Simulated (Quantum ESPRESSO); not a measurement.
# BP (F-43m): modes at Γ and the response to a field, part 4 of 5

Aim: the zone-centre modes of BP (F-43m).

Quantum ESPRESSO 7.5; DFT PBE, scalar-relativistic, plane waves, GBRV ultrasoft pseudopotentials.

So far. Step 6 (Modes with the sum rule): The rule moves no optical mode by more than 0.1 cm⁻¹. Step 8 (The LO-TO splitting (1 0 0)): The field moves one mode, from 800 to 804 cm⁻¹; the others stay.

### Step 10. Zone-centre response, volume × 0.94

It starts from a fresh copy of the ground state of step 9.

The input, ph.in:

```
phonons
 &inputph
    prefix='x',
    outdir='./tmp',
    fildyn='s.dyn',
    tr2_ph=1.0d-18,
    epsil=.true.,
 /
0.000000000000 0.000000000000 0.000000000000
```

The run is started by

```
OMP_NUM_THREADS=1 mpirun -n 4 ph.x -nk 4 -in ph.in > ph.out
```

Output:

```text
[banners, grids, parts of the stress and lines that vanish by symmetry left out]
[banner, memory and clock lines left out]
Program PHONON v.7.5

     ./tmp/x.save/

     IMPORTANT: XC functional enforced from input :
     Exchange-correlation= PBE
                           (   1   4   3   4   0   0   0)
     Any further DFT definition will be discarded
     Please, verify this is what you really want

     G-vector sticks info

     Reading collected, re-writing distributed wavefunctions in ./tmp/

     Number and degeneracy of irreps per q-point
       N         xq(1)         xq(2)         xq(3)   N irreps
       1   0.000000000   0.000000000   0.000000000       2
        3   3

     Calculation of q =    0.0000000   0.0000000   0.0000000

     phonons

     bravais-lattice index     =            0
     lattice parameter (alat)  =       5.9506  a.u.
     unit-cell volume          =     148.9949 (a.u.)^3
     number of atoms/cell      =            2
     number of atomic types    =            2
     kinetic-energy cut-off    =      50.0000  Ry
     charge density cut-off    =     400.0000  Ry
     convergence threshold     =      1.0E-18
     beta                      =       0.7000
     number of iterations used =            4
     Exchange-correlation= PBE
                           (   1   4   3   4   0   0   0)

     celldm(1)=    5.95062  celldm(2)=    0.00000  celldm(3)=    0.00000
     celldm(4)=    0.00000  celldm(5)=    0.00000  celldm(6)=    0.00000

     crystal axes: (cart. coord. in units of alat)
               a(1) = ( -0.7071  0.0000  0.7071 )
               a(2) = (  0.0000  0.7071  0.7071 )
               a(3) = ( -0.7071  0.7071  0.0000 )

     reciprocal axes: (cart. coord. in units 2 pi/alat)
               b(1) = ( -0.7071 -0.7071  0.7071 )
               b(2) = (  0.7071  0.7071  0.7071 )
               b(3) = ( -0.7071  0.7071 -0.7071 )

     Atoms inside the unit cell:

     Cartesian axes

     site n.  atom      mass           positions (alat units)
        1  B      10.8100   tau(    1) = (    0.00000    0.00000    0.00000  )
        2  P      30.9738   tau(    2) = (   -0.35355    0.35355    0.35355  )

     Computing dynamical matrix for
                    q = (   0.0000000   0.0000000   0.0000000 )

     25 Sym.Ops. (with q -> -q+G )

     G cutoff =  358.7770  (  20107 G-vectors)     FFT grid: ( 40, 40, 40)
     G cutoff =  179.3885  (   7119 G-vectors)  smooth grid: ( 27, 27, 27)
     number of k points=    72
                       cart. coord. in units 2pi/alat
        k(    1) = (   0.0000000   0.0000000   0.0000000), wk =   0.0011574
        k(    2) = (  -0.0589256   0.0589256  -0.0589256), wk =   0.0092593
        k(    3) = (  -0.1178511   0.1178511  -0.1178511), wk =   0.0092593
        [... further k-points left out ...]

     PseudoPot. # 1 for B  read from file:
     ./pseudo/B.upf
     Pseudo is Ultrasoft + core correction, Zval =  3.0
     Using radial grid of  781 points,  4 beta functions with:
                l(1) =   0
                l(2) =   0
                l(3) =   1
                l(4) =   1
     Q(r) pseudized with  8 coefficients,  rinner =    1.100   1.100   1.100

     PseudoPot. # 2 for P  read from file:
     ./pseudo/P.upf
     Pseudo is Ultrasoft + core correction, Zval =  5.0
     Using radial grid of  903 points,  6 beta functions with:
                l(1) =   0
                l(2) =   0
                l(3) =   1
                l(4) =   1
                l(5) =   2
                l(6) =   2
     Q(r) pseudized with  8 coefficients,  rinner =    1.300   1.300   1.300
                                                       1.300   1.300

     Mode symmetry, T_d (-43m)  point group:

     Electric field:
     Dielectric constant
     Born effective charges as d Force / d E

     Atomic displacements:
     There are    2 irreducible representations

     Representation     1      3 modes -  To be done

     Representation     2      3 modes -  To be done

     Alpha used in Ewald sum =   2.8000

     Electric Fields Calculation

      iter #   1   av.it.:   5.9
      thresh= 1.000E-02 alpha_mix =  0.700 |ddv_scf|^2 =  7.180E-08

      iter #   2   av.it.:  13.5
      thresh= 2.680E-05 alpha_mix =  0.700 |ddv_scf|^2 =  1.858E-09

      iter #   3   av.it.:  13.0
      thresh= 4.311E-06 alpha_mix =  0.700 |ddv_scf|^2 =  1.528E-10

      iter #   4   av.it.:  12.8
      thresh= 1.236E-06 alpha_mix =  0.700 |ddv_scf|^2 =  6.281E-13

      iter #   5   av.it.:  12.7
      thresh= 7.925E-08 alpha_mix =  0.700 |ddv_scf|^2 =  2.483E-14

      iter #   6   av.it.:  13.1
      thresh= 1.576E-08 alpha_mix =  0.700 |ddv_scf|^2 =  7.251E-17

      iter #   7   av.it.:  13.0
      thresh= 8.515E-10 alpha_mix =  0.700 |ddv_scf|^2 =  3.282E-18

      iter #   8   av.it.:  13.1
      thresh= 1.812E-10 alpha_mix =  0.700 |ddv_scf|^2 =  4.575E-20

     End of electric fields calculation

          Dielectric constant in cartesian axis

          (       9.157874966      -0.000000000       0.000000000 )
          (      -0.000000000       9.157874966      -0.000000000 )
          (       0.000000000      -0.000000000       9.157874966 )

          Effective charges (d Force / dE) in cartesian axis without acoustic sum rule applied (asr)

           atom    1  B     Mean Z*:       -0.69706
      Ex  (       -0.69706       -0.00000       -0.00000 )
      Ey  (       -0.00000       -0.69706       -0.00000 )
      Ez  (       -0.00000       -0.00000       -0.69706 )
           atom    2  P     Mean Z*:        0.69304
      Ex  (        0.69304        0.00000        0.00000 )
      Ey  (        0.00000        0.69304       -0.00000 )
      Ez  (       -0.00000       -0.00000        0.69304 )

          Effective charges Sum: Mean:       -0.00402
             -0.00402       -0.00000       -0.00000
             -0.00000       -0.00402       -0.00000
             -0.00000       -0.00000       -0.00402

          Effective charges (d Force / dE) in cartesian axis with asr applied:
           atom    1  B     Mean Z*:       -0.69505
      E*x (       -0.69505       -0.00000       -0.00000 )
      E*y (       -0.00000       -0.69505       -0.00000 )
      E*z (       -0.00000       -0.00000       -0.69505 )
           atom    2  P     Mean Z*:        0.69505
      E*x (        0.69505        0.00000        0.00000 )
      E*y (        0.00000        0.69505        0.00000 )
      E*z (        0.00000        0.00000        0.69505 )

     Representation #   1 modes #   1   2   3

     Self-consistent Calculation

      iter #   1   av.it.:   6.7
      thresh= 1.000E-02 alpha_mix =  0.700 |ddv_scf|^2 =  3.103E-08

      iter #   2   av.it.:  13.8
      thresh= 1.762E-05 alpha_mix =  0.700 |ddv_scf|^2 =  1.549E-09

      iter #   3   av.it.:  13.2
      thresh= 3.936E-06 alpha_mix =  0.700 |ddv_scf|^2 =  8.810E-11

      iter #   4   av.it.:  13.2
      thresh= 9.386E-07 alpha_mix =  0.700 |ddv_scf|^2 =  9.915E-14

      iter #   5   av.it.:  13.5
      thresh= 3.149E-08 alpha_mix =  0.700 |ddv_scf|^2 =  6.644E-15

      iter #   6   av.it.:  13.6
      thresh= 8.151E-09 alpha_mix =  0.700 |ddv_scf|^2 =  3.056E-17

      iter #   7   av.it.:  13.7
      thresh= 5.528E-10 alpha_mix =  0.700 |ddv_scf|^2 =  1.264E-18

      iter #   8   av.it.:  13.6
      thresh= 1.124E-10 alpha_mix =  0.700 |ddv_scf|^2 =  2.071E-20

     End of self-consistent calculation

     Convergence has been achieved

     Representation #   2 modes #   4   5   6

     Self-consistent Calculation

      iter #   1   av.it.:   5.8
      thresh= 1.000E-02 alpha_mix =  0.700 |ddv_scf|^2 =  3.806E-08

      iter #   2   av.it.:  13.4
      thresh= 1.951E-05 alpha_mix =  0.700 |ddv_scf|^2 =  1.290E-09

      iter #   3   av.it.:  12.4
      thresh= 3.592E-06 alpha_mix =  0.700 |ddv_scf|^2 =  8.764E-11

      iter #   4   av.it.:  11.6
      thresh= 9.362E-07 alpha_mix =  0.700 |ddv_scf|^2 =  7.815E-14

      iter #   5   av.it.:  13.7
      thresh= 2.795E-08 alpha_mix =  0.700 |ddv_scf|^2 =  5.773E-15

      iter #   6   av.it.:  13.2
      thresh= 7.598E-09 alpha_mix =  0.700 |ddv_scf|^2 =  1.309E-17

      iter #   7   av.it.:  13.6
      thresh= 3.618E-10 alpha_mix =  0.700 |ddv_scf|^2 =  9.929E-19

     End of self-consistent calculation

     Convergence has been achieved

     Number of q in the star =    1
     List of q in the star:
          1   0.000000000   0.000000000   0.000000000

          Dielectric constant in cartesian axis

          (       9.157874966      -0.000000000       0.000000000 )
          (      -0.000000000       9.157874966      -0.000000000 )
          (       0.000000000      -0.000000000       9.157874966 )

          Effective charges (d Force / dE) in cartesian axis without acoustic sum rule applied (asr)

           atom    1  B     Mean Z*:       -0.69706
      Ex  (       -0.69706       -0.00000       -0.00000 )
      Ey  (       -0.00000       -0.69706       -0.00000 )
      Ez  (       -0.00000       -0.00000       -0.69706 )
           atom    2  P     Mean Z*:        0.69304
      Ex  (        0.69304        0.00000        0.00000 )
      Ey  (        0.00000        0.69304       -0.00000 )
      Ez  (       -0.00000       -0.00000        0.69304 )

          Effective charges Sum: Mean:       -0.00402
             -0.00402       -0.00000       -0.00000
             -0.00000       -0.00402       -0.00000
             -0.00000       -0.00000       -0.00402

          Effective charges (d Force / dE) in cartesian axis with asr applied:
           atom    1  B     Mean Z*:       -0.69505
      E*x (       -0.69505       -0.00000       -0.00000 )
      E*y (       -0.00000       -0.69505       -0.00000 )
      E*z (       -0.00000       -0.00000       -0.69505 )
           atom    2  P     Mean Z*:        0.69505
      E*x (        0.69505        0.00000        0.00000 )
      E*y (        0.00000        0.69505        0.00000 )
      E*z (        0.00000        0.00000        0.69505 )

     Diagonalizing the dynamical matrix

     q = (    0.000000000   0.000000000   0.000000000 )

 **************************************************************************
     freq (    1) =       0.128158 [THz] =       4.274889 [cm-1]
     freq (    2) =       0.128158 [THz] =       4.274889 [cm-1]
     freq (    3) =       0.128158 [THz] =       4.274889 [cm-1]
     freq (    4) =      25.509989 [THz] =     850.921625 [cm-1]
     freq (    5) =      25.509989 [THz] =     850.921625 [cm-1]
     freq (    6) =      25.509989 [THz] =     850.921625 [cm-1]
 **************************************************************************

     Mode symmetry, T_d (-43m)  point group:

     freq (   1-   3) =          4.3  [cm-1]   --> T_2  G_15 P_4   I+R
     freq (   4-   6) =        850.9  [cm-1]   --> T_2  G_15 P_4   I+R
```

The job ended after 53 s (4 MPI ranks of Arm Neoverse V1, shared host).

Read from the output:

```
miss of the charge sum rule                                       : 0.004020 e
largest acoustic frequency at the zone centre before the sum rule : 4.27 cm⁻¹
highest optical zone-centre mode (no LO-TO term)                  : 850.9 cm⁻¹
lowest optical zone-centre mode                                   : 850.9 cm⁻¹
mean high-frequency dielectric constant                           : 9.158
largest Born charge in size (third of the trace)                  : 0.6971 e
```

Born charge (rows field, columns displacement), before the sum rule (e), principal values of the symmetric part by kind of site:

```
atom  atoms with these values      low   middle     high     mean
  B1                        1  -0.6971  -0.6971  -0.6971  -0.6971
  P2                        1   0.6930   0.6930   0.6930   0.6930
```

In full for P2:

```
0.6930 0.0000 0.0000
0.0000 0.6930 0.0000
0.0000 0.0000 0.6930
```

High-frequency dielectric tensor:

```
9.16 0.00 0.00
0.00 9.16 0.00
0.00 0.00 9.16
```

The highest optical mode without the LO-TO term lies at 850.9 cm⁻¹.

### Step 11. Ground state, volume × 0.97

The input, scf.in:

```
 &control
    calculation='scf',
    prefix='x',
    outdir='./tmp',
    pseudo_dir='./pseudo',
    tprnfor=.true.,
    tstress=.true.,
 /
 &system
    ibrav=0,
    nat=2,
    ntyp=2,
    ecutwfc=50.0,
    ecutrho=400.0,
    occupations='fixed',
    nbnd=6,
 /
 &electrons
    conv_thr=1.0d-12,
    mixing_beta=0.7,
    electron_maxstep=100,
 /
ATOMIC_SPECIES
 B      10.8100  B.upf
 P      30.9738  P.upf
CELL_PARAMETERS angstrom
    -2.250071275    0.000000000    2.250071275
     0.000000000    2.250071275    2.250071275
    -2.250071275    2.250071275    0.000000000
ATOMIC_POSITIONS crystal
 B      0.000000000   0.000000000   0.000000000
 P      0.250000000   0.250000000   0.250000000
K_POINTS automatic
 12 12 12 0 0 0
```

The run is started by

```
OMP_NUM_THREADS=1 mpirun -n 4 pw.x -nk 4 -in scf.in > scf.out
```

Output:

```text
[banners, grids, parts of the stress and lines that vanish by symmetry left out]
[banner, memory and clock lines left out]
Program PWSCF v.7.5

[...]
kinetic-energy cutoff     =      50.0000  Ry
     charge density cutoff     =     400.0000  Ry
     scf convergence threshold =      1.0E-12
[...]
Exchange-correlation=  SLA  PW   PBX  PBC
                           (   1   4   3   4   0   0   0)
[...]
24 Sym. Ops. (no inversion) found
[...]
number of k points=    72
[...]
End of self-consistent calculation
[...]
highest occupied, lowest unoccupied level (ev):     9.5579   10.7703
!    total energy              =     -21.97274473 Ry
[...]
convergence has been achieved in  10 iterations
[...]
atom    1 type  1   force =     0.00000000   -0.00000000   -0.00000000
     atom    2 type  2   force =    -0.00000000    0.00000000    0.00000000
     Total force =     0.000000     Total SCF correction =     0.000000
[...]
total   stress  (Ry/bohr**3)                   (kbar)     P=       52.45
[...]
XML data file, charge density, pseudopotentials, collected wavefunctions
```

Run time: 4.8 s. Hardware: 4 MPI ranks; 19 s of CPU time.

Numbers from this step:

- volume per atom: 11.39 Å³
- pressure: 5.245 GPa
- gap on the k-mesh: 1.212 eV

### Step 12. Zone-centre response, volume × 0.97

It starts from a fresh copy of the ground state of step 11.

ph.in is that of step 10.

The run is started by

```
OMP_NUM_THREADS=1 mpirun -n 4 ph.x -nk 4 -in ph.in > ph.out
```

Output:

```text
[banners, grids, parts of the stress and lines that vanish by symmetry left out]
[banner, memory and clock lines left out]
Program PHONON v.7.5

[...]
Exchange-correlation= PBE
                           (   1   4   3   4   0   0   0)
[...]
kinetic-energy cut-off    =      50.0000  Ry
     charge density cut-off    =     400.0000  Ry
     convergence threshold     =      1.0E-18
[...]
Exchange-correlation= PBE
                           (   1   4   3   4   0   0   0)
[...]
q = (   0.0000000   0.0000000   0.0000000 )
     25 Sym.Ops. (with q -> -q+G )
     G cutoff =  366.3705  (  20827 G-vectors)     FFT grid: ( 40, 40, 40)
     G cutoff =  183.1853  (   7391 G-vectors)  smooth grid: ( 27, 27, 27)
     number of k points=    72
[...]
Mode symmetry, T_d (-43m)  point group:
[...]
Dielectric constant
[...]
End of electric fields calculation
          Dielectric constant in cartesian axis
[...]
Ey  (       -0.00000       -0.59334        0.00000 )
      Ez  (        0.00000        0.00000       -0.59334 )
           atom    2  P     Mean Z*:        0.58943
      Ex  (        0.58943        0.00000        0.00000 )
      Ey  (        0.00000        0.58943        0.00000 )
      Ez  (       -0.00000        0.00000        0.58943 )
          Effective charges Sum: Mean:       -0.00391
[...]
Effective charges (d Force / dE) in cartesian axis with asr applied:
           atom    1  B     Mean Z*:       -0.59139
[...]
atom    2  P     Mean Z*:        0.59139
[...]
q = (    0.000000000   0.000000000   0.000000000 )
[...]
freq (    1) =       0.100214 [THz] =       3.342772 [cm-1]
     freq (    2) =       0.100214 [THz] =       3.342772 [cm-1]
     freq (    3) =       0.100214 [THz] =       3.342772 [cm-1]
     freq (    4) =      24.727761 [THz] =     824.829325 [cm-1]
     freq (    5) =      24.727761 [THz] =     824.829325 [cm-1]
     freq (    6) =      24.727761 [THz] =     824.829325 [cm-1]
[...]
Mode symmetry, T_d (-43m)  point group:
     freq (   1-   3) =          3.3  [cm-1]   --> T_2  G_15 P_4   I+R
     freq (   4-   6) =        824.8  [cm-1]   --> T_2  G_15 P_4   I+R
```

Elapsed: 56 s, on 4 MPI ranks; 3.7 min of CPU time.

This step gave:

* miss of the charge sum rule: 0.003910 e
* largest acoustic frequency at the zone centre before the sum rule: 3.34 cm⁻¹
* highest optical zone-centre mode (no LO-TO term): 824.8 cm⁻¹
* lowest optical zone-centre mode: 824.8 cm⁻¹
* mean high-frequency dielectric constant: 9.164
* largest Born charge in size (third of the trace): 0.5933 e

Born charge (rows field, columns displacement), before the sum rule (e), principal values of the symmetric part by kind of site:

```
atom  atoms with these values      low   middle     high     mean
  B1                        1  -0.5933  -0.5933  -0.5933  -0.5933
  P2                        1   0.5894   0.5894   0.5894   0.5894
```

In full for B1:

```
-0.5933  0.0000  0.0000
 0.0000 -0.5933  0.0000
 0.0000  0.0000 -0.5933
```

The highest optical mode without the LO-TO term lies at 824.8 cm⁻¹, -26.1 from the run before.

### Step 13. Ground state, volume × 1.03

Edit scf.in of step 11 so:

```diff
@@ -26,5 +26,5 @@
 CELL_PARAMETERS angstrom
-    -2.250071275    0.000000000    2.250071275
-     0.000000000    2.250071275    2.250071275
-    -2.250071275    2.250071275    0.000000000
+    -2.295539511    0.000000000    2.295539511
+     0.000000000    2.295539511    2.295539511
+    -2.295539511    2.295539511    0.000000000
 ATOMIC_POSITIONS crystal
```

The run is started by

```
OMP_NUM_THREADS=1 mpirun -n 4 pw.x -nk 4 -in scf.in > scf.out
```

Output:

```text
[banners, grids, parts of the stress and lines that vanish by symmetry left out]
[banner, memory and clock lines left out]
Program PWSCF v.7.5

[...]
kinetic-energy cutoff     =      50.0000  Ry
     charge density cutoff     =     400.0000  Ry
     scf convergence threshold =      1.0E-12
[...]
Exchange-correlation=  SLA  PW   PBX  PBC
                           (   1   4   3   4   0   0   0)
[...]
24 Sym. Ops. (no inversion) found
[...]
number of k points=    72
[...]
c_bands:  1 eigenvalues not converged
[...]
End of self-consistent calculation
[...]
highest occupied, lowest unoccupied level (ev):     8.7465   10.0441
!    total energy              =     -21.97286396 Ry
[...]
convergence has been achieved in  10 iterations
[...]
atom    1 type  1   force =    -0.00000000    0.00000000   -0.00000000
     atom    2 type  2   force =     0.00000000    0.00000000    0.00000000
     Total force =     0.000000     Total SCF correction =     0.000000
[...]
total   stress  (Ry/bohr**3)                   (kbar)     P=      -45.00
[...]
XML data file, charge density, pseudopotentials, collected wavefunctions
```

Wall time 4.5 s (4 MPI ranks); 18 s of CPU time.

Read from the output:

| Quantity | Value |
| --- | --- |
| volume per atom | 12.10 Å³ |
| pressure | -4.5 GPa |
| gap on the k-mesh | 1.298 eV |

[end of part 4 of 5]

[Host names and launcher messages were left out of these logs when they were recorded.]

[Logs are printed without paths, hosts, clocks, repeated set-up lines and the standing remarks that a program may print on its own settings, such as how far it seeks lower states.]

[Hosts, paths, dates, database ids (printed as entryN), source tags and the programs' standing remarks are cut or masked in the printed files.]
